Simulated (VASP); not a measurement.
# Y (an interface model) in VASP: further runs

One crystal, Y (an interface model), is run at these levels: PBEsol; tasks: relaxation of cell and atoms, single point.

Everything below comes from runs of VASP 6.6.1. Logs are shortened: lines on timing, memory, paths and dates and some standing lists are left out, and cuts for length are marked.

### Step 1. The crystal as given

The cell holds a interface, 12 atoms: a = 3.587 Å, b = 3.587 Å, c = 33.598 Å, α = 90.00°, β = 90.00°, γ = 120.00°.

The cell was built by a generator and needn't be a form met in nature.

### Step 2. Relaxation of cell and atoms, PBEsol

The input, INCAR:

```
SYSTEM = Y
PREC = Accurate
ENCUT = 520
EDIFF = 1E-6
ISMEAR = 1
SIGMA = 0.1
LREAL = .FALSE.
LASPH = .TRUE.
NELM = 120
ALGO = Normal
ISIF = 3
LWAVE = .FALSE.
LCHARG = .FALSE.
GGA = PS
IBRION = 2
NSW = 90
EDIFFG = -0.01
LATTICE_CONSTRAINTS = .FALSE. .FALSE. .TRUE.
KPAR = 4
```

The input, KPOINTS:

```
Automatic mesh
0
G
  15 15 3
  0 0 0
```

The input, POSCAR:

```
Y
1.0
    3.5869355400      0.0000000000      0.0000000000
   -1.7934677700      3.1063773500      0.0000000000
    0.0000000000      0.0000000000     33.5976295600
Y
12
Direct
    0.0000000000      0.0000000000      0.0000000000
    0.3333330000      0.6666670000      0.0833333300
    0.0000000000      0.0000000000      0.1666666700
    0.3333330000      0.6666670000      0.2500000000
    0.6666670000      0.3333330000      0.3333333300
    0.0000000000      0.0000000000      0.4166666700
    0.6666670000      0.3333330000      0.5000000000
    0.0000000000      0.0000000000      0.5833333300
    0.3333330000      0.6666670000      0.6666666700
    0.6666670000      0.3333330000      0.7500000000
    0.3333330000      0.6666670000      0.8333333300
    0.6666670000      0.3333330000      0.9166666700
```

Potentials or basis: VASP PAW PBE potentials, release 64 (Y_sv).

Run with:

```
cat potpaw_PBE.64/Y_sv/POTCAR > POTCAR
mpirun -np 4 vasp_std > vasp.out
```

OUTCAR:

```text
SYSTEM = Y
   PREC = Accurate
   ENCUT = 520
   EDIFF = 1E-6
   ISMEAR = 1
   LREAL = .FALSE.
   LASPH = .TRUE.
   NELM = 120
   ISIF = 3
   GGA = PS
   IBRION = 2
   NSW = 90
   EDIFFG = -0.01

 ion  position               nearest neighbor table
   1  0.000  0.000  0.000-   2 3.48  12 3.48  12 3.48   2 3.48  12 3.48   2 3.48
   2  0.333  0.667  0.083-   1 3.48   3 3.48   1 3.48   1 3.48   3 3.48   3 3.48
   3  0.000  0.000  0.167-   4 3.48   2 3.48   4 3.48   4 3.48   2 3.48   2 3.48
   4  0.333  0.667  0.250-   3 3.48   5 3.48   5 3.48   3 3.48   3 3.48   5 3.48
   5  0.667  0.333  0.333-   4 3.48   4 3.48   6 3.48   6 3.48   6 3.48   4 3.48
   6  0.000  0.000  0.417-   7 3.48   5 3.48   7 3.48   7 3.48   5 3.48   5 3.48
   7  0.667  0.333  0.500-   6 3.48   8 3.48   6 3.48   8 3.48   6 3.48   8 3.48
   8  0.000  0.000  0.583-   7 3.48   9 3.48   7 3.48   7 3.48   9 3.48   9 3.48
   9  0.333  0.667  0.667-  10 3.48  10 3.48   8 3.48   8 3.48   8 3.48  10 3.48
  10  0.667  0.333  0.750-   9 3.48  11 3.48   9 3.48  11 3.48   9 3.48  11 3.48
  11  0.333  0.667  0.833-  10 3.48  10 3.48  12 3.48  12 3.48  10 3.48  12 3.48
  12  0.667  0.333  0.917-   1 3.48  11 3.48  11 3.48   1 3.48   1 3.48  11 3.48

  LATTYP: Found a hexagonal cell.
 ALAT       =     3.5869355400
 C/A-ratio  =     9.3666666672

  Lattice vectors:

 A1 = (   3.5869355400,   0.0000000000,   0.0000000000)
 A2 = (  -1.7934677700,   3.1063773500,   0.0000000000)
 A3 = (   0.0000000000,   0.0000000000,  33.5976295600)

Analysis of symmetry for initial positions (statically):
=====================================================================
 Subroutine PRICEL returns following result:

  LATTYP: Found a trigonal (rhomboedric) cell.
 ALAT       =    11.3890739504
 COS(alpha) =     0.9504047190

  Lattice vectors:

 A1 = (  -0.0000017935,   2.0709192688, -11.1992097413)
 A2 = (   1.7934659765,  -1.0354580812, -11.1992097413)
 A3 = (  -1.7934641831,  -1.0354611876, -11.1992100773)

   3 primitive cells build up your supercell.

 Routine SETGRP: Setting up the symmetry group for a
 hexagonal supercell.

 Subroutine GETGRP returns: Found 12 space group operations
 (whereof  6 operations were pure point group operations)
 out of a pool of 24 trial point group operations.

The static configuration has the point symmetry C_3v.
 The point group associated with its full space group is D_3d.

Analysis of symmetry for dynamics (positions and initial velocities):
=====================================================================
 Subroutine PRICEL returns following result:

  LATTYP: Found a trigonal (rhomboedric) cell.
 ALAT       =    11.3890739504
 COS(alpha) =     0.9504047190

  Lattice vectors:

 A1 = (  -0.0000017935,   2.0709192688, -11.1992097413)
 A2 = (   1.7934659765,  -1.0354580812, -11.1992097413)
 A3 = (  -1.7934641831,  -1.0354611876, -11.1992100773)

   3 primitive cells build up your supercell.

 Routine SETGRP: Setting up the symmetry group for a
 hexagonal supercell.

 Subroutine GETGRP returns: Found 12 space group operations
 (whereof  6 operations were pure point group operations)
 out of a pool of 24 trial point group operations.

The dynamic configuration has the point symmetry C_3v.
 The point group associated with its full space group is D_3d.

 Subroutine INISYM returns: Found 12 space group operations
 (whereof  6 operations are pure point group operations),
 and found     3 'primitive' translations

----------------------------------------------------------------------------------------

                                     Primitive cell

  volume of cell :     124.7857

  direct lattice vectors                    reciprocal lattice vectors
    -0.000001793  2.070919269-11.199209741    -0.000000276  0.321918232 -0.029764005
     1.793465977 -1.035458081-11.199209741     0.278790070 -0.160958872 -0.029764005
    -1.793464183 -1.035461188-11.199210077    -0.278789786 -0.160959355 -0.029764005

  length of vectors
    11.389073950 11.389073381 11.389073711     0.323291268  0.323291753  0.323291748

  position of ions in fractional coordinates (direct lattice)
     0.000000000  0.000000000  0.000000000
     0.583333330  0.583333330  0.583333330
     0.833333330  0.833333330  0.833333330
     0.416666670  0.416666670  0.416666670

  ion indices of the primitive-cell ions
   primitive index   ion index
                 1           1
                 2           6
                 3           3
                 4           8

----------------------------------------------------------------------------------------

 KPOINTS: Automatic mesh

Automatic generation of k-mesh.
 Grid dimensions read from file:
 generate k-points for:   15   15    3

 Generating k-lattice:

  Cartesian coordinates                     Fractional coordinates (reciprocal lattice)
     0.018585967  0.010730613  0.000000000     0.066666667  0.000000000  0.000000000
     0.000000000  0.021461226  0.000000000     0.000000000  0.066666667  0.000000000
     0.000000000  0.000000000  0.009921335     0.000000000  0.000000000  0.333333333

  Length of vectors
     0.021461226  0.021461226  0.009921335

  Shift w.r.t. Gamma in fractional coordinates (k-lattice)
     0.000000000  0.000000000  0.000000000

 Subroutine IBZKPT returns following result:
 ===========================================

 Found     73 irreducible k-points:

 Following reciprocal coordinates:
            Coordinates               Weight
  0.000000  0.000000  0.000000      1.000000
  0.066667  0.000000  0.000000      6.000000
  0.133333  0.000000  0.000000      6.000000
  0.200000  0.000000  0.000000      6.000000
  0.266667  0.000000  0.000000      6.000000
  0.333333  0.000000  0.000000      6.000000
[... 16 lines left out ...]
  0.333333  0.200000  0.000000     12.000000
  0.400000  0.200000  0.000000      6.000000
 [... further k-points ...]
   k-points           NKPTS =     73   k-points in BZ     NKDIM =     73   number of bands    NBANDS=     79
   number of dos      NEDOS =    301   number of ions     NIONS =     12
   total plane-waves  NPLWV = 196000
   dimension x,y,z NGX =    28 NGY =   28 NGZ =  250
   dimension x,y,z NGXF=    56 NGYF=   56 NGZF=  500
   ions per type =              12
   NGX,Y,Z   is equivalent  to a cutoff of  12.98, 12.98, 12.37 a.u.
   NGXF,Y,Z  is equivalent  to a cutoff of  25.95, 25.95, 24.74 a.u.
 SYSTEM =  Y
   PREC   = accura    normal or accurate (medium, high low for compatibility)
   ISTART =      0    job   : 0-new  1-cont  2-samecut
   ICHARG =      2    charge: 1-file 2-atom 10-const
   ISPIN  =      1    spin polarized calculation?
   LNONCOLLINEAR =      F non collinear calculations
   LSORBIT =      F    spin-orbit coupling
   LASPH  =      T    aspherical Exc in radial PAW
   ENCUT  =  520.0 eV  38.22 Ry    6.18 a.u.   6.67  6.67 62.47*2*pi/ulx,y,z
   NELM   =    120;   NELMIN=  2; NELMDL= -5     # of ELM steps
   EDIFF  = 0.1E-05   stopping-criterion for ELM
   LREAL  =      F    real-space projection
   EDIFFG = -.1E-01   stopping-criterion for IOM
   NSW    =     90    number of steps for IOM
   IBRION =      2    ionic relax: 0-MD 1-quasi-New 2-CG
   NFREE  =      1    steps in history (QN), initial steepest desc. (CG)
   ISIF   =      3    stress and relaxation
   ISYM   =      2    0-nonsym 1-usesym 2-fastsym
   POTIM  = 0.5000    time-step for ionic-motion
   TEBEG  =    0.0;   TEEND  =   0.0 temperature during run
   PSTRESS=    0.0 pullay stress
   NELECT =     132.0000    total number of electrons
   NUPDOWN=      -1.0000    fix difference up-down
   EMIN   =  10.00;   EMAX   =-10.00  energy-range for DOS
   EFERMI =   0.00;   METHOD = LEGACY
   ISMEAR =     1;   SIGMA  =   0.10  broadening in eV -4-tet -1-fermi 0-gaus
   EFERMI_NEDOS =   21; number of points for ismear=-14 and -15
   IALGO  =     38    algorithm
   IMIX   =      4    mixing-type and parameters
     AMIX     =   0.40;   BMIX     =  1.00
     AMIX_MAG =   1.60;   BMIX_MAG =  1.00
  volume/ion in A,a.u.               =      31.20       210.52
  Fermi-wavevector in a.u.,A,eV,Ry     =   1.156567  2.185594 18.199785  1.337646
  Thomas-Fermi vector in A             =   2.293186
   LORBIT       =      0    0 simple, 1 ext, 2 COOP (PROOUT), +10 PAW based schemes
   GGA     = PS    functional components
   LHFCALC =     F    Hartree Fock is set to
   AEXX    =    0.0000 exact exchange contribution
   IVDW    =     0    specifies the selected vdW correction
   LEPSILON=     F    determine dielectric tensor
   LRPA    =     F    only Hartree local field effects (RPA)
 conjugate gradient relaxation of ions
 non-spin polarized calculation
 Methfessel and Paxton  Order N= 1 SIGMA  =   0.10
  energy-cutoff  :      520.00
  volume of cell :      374.36
 maximum number of plane-waves:     10169
 NGX is ok and might be reduce to    28
   NGX = 13   NGY = 13   NGZ =125

--------------------------------------- Ionic step        1  -------------------------------------------

 number of electron     132.0000001 magnetization

 Free energy of the ion-electron system (eV)
  ---------------------------------------------------
  ext. energy  EPLUGINS =         0.00000000
  ---------------------------------------------------
  free energy    TOTEN  =       -81.73391542 eV

  energy without entropy =      -81.73252319  energy(sigma->0) =      -81.73345134

------------------------ aborting loop because EDIFF is reached ----------------------------------------

  FORCE on cell =-STRESS in cart. coord.  units (eV):
  Direction    XX          YY          ZZ          XY          YZ          ZX
  --------------------------------------------------------------------------------------
  -------------------------------------------------------------------------------------
  Total       -2.2080610     -2.2080611      1.2592887      0.0000000      0.0000000      0.0000000
  in kB       -9.4500745     -9.4500748      5.3895121      0.0000000      0.0000000      0.0000000
  external PRESSURE =      -4.5035457 kB  Pullay stress =       0.0000000 kB
[... 261 lines left out ...]
  energy  without entropy=      -81.7398907158  energy(sigma->0) =      -81.74090359

--------------------------------------- Ionic step        7  -------------------------------------------

 number of electron     132.0000001 magnetization

 Free energy of the ion-electron system (eV)
  ---------------------------------------------------
  ext. energy  EPLUGINS =         0.00000000
  ---------------------------------------------------
  free energy    TOTEN  =       -81.74146689 eV

  energy without entropy =      -81.73989501  energy(sigma->0) =      -81.74094293

 E-fermi :   3.1296     XC(G=0):  -9.7102

 val. band max:        3.1294877028   @ k =   0.2000   0.0000   0.0000
 cond. band min:       3.1307451381   @ k =   0.4000   0.0000   0.0000
 fundamental gap:      0.0012574352
 Fermi energy:         3.1295873801

 k-point     1 :       0.0000    0.0000    0.0000
  band No.  band energies     occupation
      1     -39.3750      2.00000
      2     -39.3723      2.00000
      3     -39.3723      2.00000
      4     -39.3411      2.00000
      5     -39.3411      2.00000
      6     -39.3314      2.00000
[... 1933 lines left out ...]
     77       3.8907     -0.00000
     78       3.8907     -0.00000

 [... further k-points ...]

 [bands above 78 left out]

------------------------ aborting loop because EDIFF is reached ----------------------------------------

  FORCE on cell =-STRESS in cart. coord.  units (eV):
  Direction    XX          YY          ZZ          XY          YZ          ZX
  --------------------------------------------------------------------------------------
  -------------------------------------------------------------------------------------
  Total       -2.4816145     -2.4816146      0.0196215     -0.0000000      0.0000000      0.0000000
  in kB      -10.5548182    -10.5548185      0.0834543     -0.0000000      0.0000000      0.0000000
  external PRESSURE =      -7.0087274 kB  Pullay stress =       0.0000000 kB
[... 27 lines left out ...]
  FREE ENERGIE OF THE ION-ELECTRON SYSTEM (eV)
  ---------------------------------------------------
  free  energy   TOTEN  =       -81.7414668939 eV

  energy  without entropy=      -81.7398950096  energy(sigma->0) =      -81.74094293

 reached required accuracy - stopping structural energy minimisation
```

Run time: 79 min. Hardware: 4 MPI ranks of Intel Xeon Platinum 8488C (Sapphire Rapids), shared host; peak memory 1.5 GiB.

Results:

```
Free energy                            : -81.7415 eV
Relaxed volume                         : 31.39 Å³/atom
Relaxed cell                           : a = 3.587 Å, b = 3.587 Å, c = 33.808 Å, α = 90.00°, β = 90.00°, γ = 120.00°
Space group after relaxing (to 0.05 Å) : R-3m (No. 166)
Energy gained by relaxing              : 0.6 meV/atom
Ionic steps                            : 7
Pressure after relaxing                : -0.7 GPa
Largest force after relaxing           : 0.006 eV/Å
Band gap on the k mesh                 : none (metal or under the smearing width)
```

Forces in eV/Å, atoms in the order of the input:
```
Y    0.000  0.000  0.006
Y    0.000  0.000 -0.003
Y    0.000  0.000  0.003
Y    0.000  0.000 -0.006
Y    0.000  0.000  0.006
Y    0.000  0.000 -0.003
Y    0.000  0.000  0.003
Y    0.000  0.000 -0.006
Y    0.000  0.000  0.006
Y    0.000  0.000 -0.003
Y    0.000  0.000  0.003
Y    0.000  0.000 -0.006
```

Stress tensor (GPa, compression positive):
```
-1.06  0.00  0.00
 0.00 -1.06  0.00
 0.00  0.00  0.01
```

The path:
| step | energy change (eV) | largest force (eV/Å) | pressure (GPa) | volume (Å³) |
| --- | --- | --- | --- | --- |
| 1 | 0.0000 | 0.0708 | -0.45 | 374.36 |
| 2 | -0.0053 | 0.0515 | -0.67 | 376.25 |
| 3 | -0.0058 | 0.0448 | -0.74 | 376.96 |
| 4 | -0.0058 | 0.0436 | -0.76 | 377.11 |
| 5 | -0.0066 | 0.0299 | -0.74 | 376.99 |
| 6 | -0.0075 | 0.0111 | -0.70 | 376.68 |
| 7 | -0.0076 | 0.0056 | -0.70 | 376.70 |

Final structure:
```
Y
1.0
     3.58694    0.00000    0.00000
    -1.79347    3.10638    0.00000
     0.00000    0.00000   33.80776
Y
12
Cartesian
  1.7935 3.1064 0.0076
  0.0000 2.0709 2.8316
  0.0000 0.0000 5.6203
  0.0000 2.0709 8.4443
  1.7935 1.0355 11.2768
  0.0000 0.0000 14.1009
  1.7935 1.0355 16.8895
  0.0000 0.0000 19.7136
  0.0000 2.0709 22.5461
  1.7935 1.0355 25.3702
  0.0000 2.0709 28.1588
  1.7935 1.0355 30.9829
```

Caveat: the PAW data sets were made with another functional, which shifts forces and pressure a little.

(Continued in part 2 of 2.)
